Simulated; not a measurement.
# zincblende-structured ThAs

Level of theory: DFT, PBE with spin–orbit coupling, two-component spinors; plane waves to 420 eV with PAW datasets, 10×10×10 k-mesh, Gaussian smearing of 0.05 eV; PAW files: the program's generated set soft_2.

```
Th As
1.0
     0.00000    3.31444    3.31444
     3.31444    0.00000    3.31444
     3.31444    3.31444    0.00000
Th As
1 1
Direct
  0.00000 0.00000 0.00000
  0.25000 0.25000 0.25000
```

The start was a prototype's sites filled with these elements. The Crystallography Open Database lists the compound in space group Fm-3m (rock salt), so this is a trial structure.

Task: Which orbitals carry the states at the Fermi level, and how many states are there?

Result: Within 0.1 eV of it: Th 6d 61 %, Th 5f 24 % (shares among the projected shells). The density of states at the Fermi level is about 2.1 states/eV per cell, averaged over 0.3 eV.

Density of states (tetrahedra, averaged over 0.4 eV; states/eV per cell of 2 atoms; energy in eV from the Fermi level; projections on Löwdin-orthogonalised atomic orbitals, summed over sites):

```csv
E,total,Th 6d,Th 5f j=5/2,As 4p,Th 5f j=7/2,Th 7s
-4.05,0.6,0.2,0.0,0.3,0.0,0.1
-3.65,2.5,0.7,0.0,1.3,0.0,0.4
-3.25,2.3,0.5,0.0,1.3,0.1,0.3
-2.85,4.7,1.6,0.1,2.7,0.1,0.0
-2.45,3.0,0.9,0.1,1.8,0.1,0.0
-2.05,1.7,0.3,0.1,1.1,0.1,0.0
-1.65,0.3,0.1,0.0,0.2,0.0,0.0
-1.25,0.0,0.0,0.0,0.0,0.0,0.0
-0.85,0.0,0.0,0.0,0.0,0.0,0.0
-0.45,0.9,0.7,0.0,0.0,0.0,0.0
-0.05,2.4,1.5,0.3,0.1,0.2,0.1
0.35,1.9,0.8,0.6,0.1,0.3,0.1
0.75,7.5,2.1,4.2,0.1,0.8,0.1
1.15,7.4,1.1,4.4,0.1,1.6,0.0
```

With 27 valence electrons in the calculation's cell and no magnetic order, the Kramers pairs of bands, two electrons each, can't all be full or empty: band theory demands a metal. (Only strong correlation, outside this picture, could make a Mott insulator of it.) A formal count (Th⁴⁺, As³⁻) leaves 1 electron a formula unit beyond the anions' closed shells. It goes into the bands above the anion p states, which fits the metal found.

Run time: the run behind this (2 atoms in its input, 2 SCF iterations) took 43 s on 4 threads (processor not recorded). The program was a development build.
